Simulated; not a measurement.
This script for a comparison of enthalpies under pressure of two structures of Be with the program, Python API holds a mistake.

`transition.py`
```python
"""Enthalpies of two structures of Be under pressure."""

import warnings

import dft as az
import numpy as np
from tabulate import tabulate


def fcc(A, a):
    return (
        az.Lattice.fcc(a)
        .space_group(225)
        .atom(A, [0, 0, 0])
        .primitive()
    )


def diamond(first, a):
    return az.Crystal.diamond(first, a=a)


def ground_state(name, crystal, pressure=0.0):
    calc = crystal.calculation()
    calc = calc.basis(510)
    calc = calc.functional("PBE")
    calc = calc.scf(tolerance=1e-10)
    calc = calc.kpoints(spacing=0.15)
    calc = calc.occupations("fermi_dirac", width=0.1)
    calc = calc.relax(force_tolerance=0.03, max_steps=30, cell=True, pressure=pressure)
    return calc.run()


def volume_per_atom(outcome):
    return abs(np.linalg.det(outcome.lattice.cell_ang)) / len(outcome.lattice.sites)

warnings.simplefilter("ignore", az.DeckWarning)

phases = {}
phases["fcc"] = fcc("Be", 3.19)
phases["diamond"] = diamond("Be", 4.38)

# enthalpy per atom at each pressure
pressures = [0, 15, 30, 45]
enthalpy, volume = {name: [] for name in phases}, {name: [] for name in phases}
for p in pressures:
    for name, crystal in phases.items():
        o = ground_state(name, crystal, pressure=p)
        volume[name].append(volume_per_atom(o))
        enthalpy[name].append(o.report["energy_sigma0_ev"] / len(o.lattice.sites) + p * volume[name][-1])
gap = np.array(enthalpy["diamond"]) - np.array(enthalpy["fcc"])
rows = [(p, va, vb, 1000 * d) for p, va, vb, d in zip(pressures, volume["fcc"], volume["diamond"], gap)]
print(tabulate(rows, headers=["P (GPa)", "V fcc (A^3/atom)", "V diamond (A^3/atom)", "H(diamond) - H(fcc) (meV/atom)"], floatfmt=".4f", tablefmt="psql"))
crossings = [p0 - g0 * (p1 - p0) / (g1 - g0) for p0, p1, g0, g1 in zip(pressures, pressures[1:], gap, gap[1:]) if g0 * g1 < 0]
print("crossing near", [round(float(p), 1) for p in crossings], "GPa") if crossings else print("no crossing in this range")
```

Output of `python transition.py`:
```text
+-----------+--------------------+------------------------+----------------------------------+
|   P (GPa) |   V fcc (A^3/atom) |   V diamond (A^3/atom) |   H(diamond) - H(fcc) (meV/atom) |
|-----------+--------------------+------------------------+----------------------------------|
|         0 |             7.8775 |                14.6977 |                        1555.4818 |
|        15 |             7.0954 |                11.6566 |                       70060.3898 |
|        30 |             6.5629 |                10.1641 |                      109809.3049 |
|        45 |             6.1606 |                 9.2001 |                      138682.5963 |
+-----------+--------------------+------------------------+----------------------------------+
no crossing in this range
```

The script ran to its end, but the result can't be trusted. Why?

The fault: the PV term multiplies GPa by cubic angstrom with no conversion to eV. Mended:

`transition.py`:
```python
"""Enthalpies of two structures of Be under pressure."""

import warnings

import dft as az
import numpy as np
from tabulate import tabulate


def fcc(A, a):
    return (
        az.Lattice.fcc(a)
        .space_group(225)
        .atom(A, [0, 0, 0])
        .primitive()
    )


def diamond(first, a):
    return az.Crystal.diamond(first, a=a)


def ground_state(name, crystal, pressure=0.0):
    calc = crystal.calculation()
    calc = calc.basis(510)
    calc = calc.functional("PBE")
    calc = calc.scf(tolerance=1e-10)
    calc = calc.kpoints(spacing=0.15)
    calc = calc.occupations("fermi_dirac", width=0.1)
    calc = calc.relax(force_tolerance=0.03, max_steps=30, cell=True, pressure=pressure)
    return calc.run()


def volume_per_atom(outcome):
    return abs(np.linalg.det(outcome.lattice.cell_ang)) / len(outcome.lattice.sites)

warnings.simplefilter("ignore", az.DeckWarning)

phases = {}
phases["fcc"] = fcc("Be", 3.19)
phases["diamond"] = diamond("Be", 4.38)

# enthalpy per atom at each pressure
pressures = [0, 15, 30, 45]
enthalpy, volume = {name: [] for name in phases}, {name: [] for name in phases}
for p in pressures:
    for name, crystal in phases.items():
        o = ground_state(name, crystal, pressure=p)
        volume[name].append(volume_per_atom(o))
        enthalpy[name].append(o.report["energy_sigma0_ev"] / len(o.lattice.sites) + p * volume[name][-1] / 160.21766)
gap = np.array(enthalpy["diamond"]) - np.array(enthalpy["fcc"])
rows = [(p, va, vb, 1000 * d) for p, va, vb, d in zip(pressures, volume["fcc"], volume["diamond"], gap)]
print(tabulate(rows, headers=["P (GPa)", "V fcc (A^3/atom)", "V diamond (A^3/atom)", "H(diamond) - H(fcc) (meV/atom)"], floatfmt=".4f", tablefmt="psql"))
crossings = [p0 - g0 * (p1 - p0) / (g1 - g0) for p0, p1, g0, g1 in zip(pressures, pressures[1:], gap, gap[1:]) if g0 * g1 < 0]
print("crossing near", [round(float(p), 1) for p in crossings], "GPa") if crossings else print("no crossing in this range")
```

The mended script runs so:

Running `python transition.py` prints:
```text
+-----------+--------------------+------------------------+----------------------------------+
|   P (GPa) |   V fcc (A^3/atom) |   V diamond (A^3/atom) |   H(diamond) - H(fcc) (meV/atom) |
|-----------+--------------------+------------------------+----------------------------------|
|         0 |             7.8775 |                14.6977 |                        1555.4818 |
|        15 |             7.0954 |                11.6566 |                        2069.1757 |
|        30 |             6.5629 |                10.1641 |                        2446.4311 |
|        45 |             6.1606 |                 9.2001 |                        2755.2002 |
+-----------+--------------------+------------------------+----------------------------------+
no crossing in this range
```

Reading the output:
- At a fixed pressure a relaxation lowers the enthalpy F + PV, while F alone can rise.
- Only these two structures are compared, at zero temperature and with their symmetry kept; either may be hypothetical, and another phase may be lower than both. Differences under 10 to 15 meV an atom lie within the error of mesh and functional.
- The cells are prototypes set up for this calculation and needn't exist.
- Hardware and time: 65 s on 1 thread of Arm Neoverse V1 (shared host), peak memory 0.45 GiB.
